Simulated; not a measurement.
# TiBr₃ (ReO3-type structure)

Level of theory: DFT, PBE+U (U_eff = 3 eV on Ti 3d), scalar-relativistic, collinear spin; plane waves to 420 eV with PAW datasets, Γ-centred 4×4×4 mesh, 0.05 eV Gaussian smearing; PAW files: the program's generated set soft_2.

```
Ti Br
1.0
     5.23591    0.00000    0.00000
     0.00000    5.23591    0.00000
     0.00000    0.00000    5.23591
Ti Br
1 3
Cartesian
  0.0000 0.0000 0.0000
  2.6180 0.0000 0.0000
  0.0000 0.0000 2.6180
  0.0000 2.6180 0.0000
```

The start was a prototype's sites filled with these elements. The Crystallography Open Database lists the compound in space groups P-1, R-3, so this is a trial structure. The ideal cubic cell shuts out tilts of the octahedra, which such structures often take.

Starting moments: Ti 1.0 μB on each such atom, all parallel.

Two runs on this cell, alike but for how the open shells were started and searched, both converged. The ends of their outputs, energies left out:

Run A:

```
Magnetization: 1.0000 μB (17.0000 up, 16.0000 down)
Absolute magnetization: 1.1423 μB (∫|ρ↑−ρ↓|, with the PAW one-centre terms)
Per-site moments (μB) at R_I (Å): [(0.89297, 1.07991), (-0.02028, 1.07991), (-0.02028, 1.07991), (-0.00057, 1.07991)]
Fermi energy:    1.937220 eV
--- Stress (GPa, compression-positive) ---
       -0.135643       0.000000      -0.177686
        0.000000       0.267800       0.000000
       -0.177686       0.000000      -0.135643
  P = ⅓ Tr σ = -0.0012 GPa (-0.012 kbar)
--- Löwdin populations: 4 sites ---
  site symbol       q [e]    m [muB]
     0     Ti     10.9754     1.0445
     1     Br      7.2899    -0.0291
     2     Br      7.2899    -0.0291
     3     Br      7.3231     0.0028
--- Occupation matrices: 1 shell (run DFT+U table (all-electron-ortho-atomic); ε = 3.62e-3) ---
  Ti0 d_3D up     Tr n = 1.7226  λ = 0.125 0.142 0.225 0.238 0.992  [xz 0.96 (T2g 0.96) T2g(0.96) | yz 0.50 (T2g 1.00) T2g(1.00) | x2-y2 0.72 (Eg 0.96) Eg(0.96) | z2 0.75 (Eg 1.00) Eg(1.00) | yz 0.50 (T2g 1.00) T2g(1.00)]
  Ti0 d_3D dn     Tr n = 0.6871  λ = 0.073 0.100 0.105 0.203 0.207  [yz 0.50 (T2g 1.00) T2g(1.00) | xz 0.99 (T2g 0.99) T2g(0.99) | yz 0.50 (T2g 1.00) T2g(1.00) | x2-y2 0.74 (Eg 0.99) Eg(0.99) | z2 0.75 (Eg 1.00) Eg(1.00)]
```

Run B:

```
Magnetization: 1.0000 μB (17.0000 up, 16.0000 down)
Absolute magnetization: 1.5557 μB (∫|ρ↑−ρ↓|, with the PAW one-centre terms)
Per-site moments (μB) at R_I (Å): [(1.03468, 1.07991), (-0.06913, 1.07991), (-0.06913, 1.07991), (-0.06913, 1.07991)]
Entropy (-TS):   -0.003590 eV (-0.897 meV/atom)
Fermi energy:    2.186891 eV
--- Stress (GPa, compression-positive) ---
       -0.565768       0.000000       0.000000
        0.000000      -0.565768       0.000000
        0.000000       0.000000      -0.565768
  P = ⅓ Tr σ = -0.5658 GPa (-5.658 kbar)
--- Löwdin populations: 4 sites ---
  site symbol       q [e]    m [muB]
     0     Ti     11.0815     1.3220
     1     Br      7.2678    -0.1126
     2     Br      7.2678    -0.1126
     3     Br      7.2678    -0.1126
--- Occupation matrices: 1 shell (run DFT+U table (all-electron-ortho-atomic); ε = 1.86e-3) ---
  Ti0 d_3D up     Tr n = 1.9138  λ = 0.215 0.215 0.495 0.495 0.495  [2× z2 0.50 (Eg 1.00) Eg(1.00) | 3× xz 0.33 (T2g 1.00) T2g(1.00)]
  Ti0 d_3D dn     Tr n = 0.6060  λ = 0.076 0.076 0.076 0.189 0.189  [3× xz 0.33 (T2g 1.00) T2g(1.00) | 2× z2 0.50 (Eg 1.00) Eg(1.00)]
```

(1) Which run ended in a state above the other, and by how much?

(2) How was each started, and what does that suggest?

Answers:

(1) Run B, by 116 meV/atom. The Hubbard penalty (U/2) Σ λ(1 − λ), summed over the shells' natural occupations, is 2.41 eV in it and 1.76 eV in the other, beside a total difference of 0.47 eV a cell: fractional occupations explain most of it. It is metallic, while the lower state has a gap of 0.82 eV. In the program's symmetry labels (of the site's group or the nearest higher one, in the neighbours' frame), the partly filled channel of Ti holds 0.4 in Eg, 1.5 in T2g in the higher state and 0.5 in Eg, 1.3 in T2g in the lower.

(2) The higher one: from atoms, symmetry kept, no search for lower states. The lower one: carried from the relaxation. That state was reached by 3 of 4 converged starts: carried from the relaxation; from atoms, default search; from atoms, wider search. Convergence alone doesn't show that the lowest state was found, so several starts are run and the lowest energy is kept. Here keeping the full symmetry without a search trapped the shell.

λ are the eigenvalues of the shell's occupation matrix; the brackets give the leading real orbital and the representation of each set, with weights.

The order of the orbitals lowers the symmetry, along an axis that is one of several equivalent ones. Site moments are of spin, integrated over atomic spheres. The k-mesh is coarse, so small energy differences aren't converged.

Time and hardware: 4 of the runs behind this (PBE+U single point; inputs of 4 atoms) needed 3.8 to 74 s of wall time each, on 2 threads of Arm Neoverse V2. Launch command: `dft run input.yaml --threads 2 --pin off --max-ram 2662MiB --backend cpu --events-out ev --progress --plain --runs-dir out`. The hosts were shared, and the program was a development build.
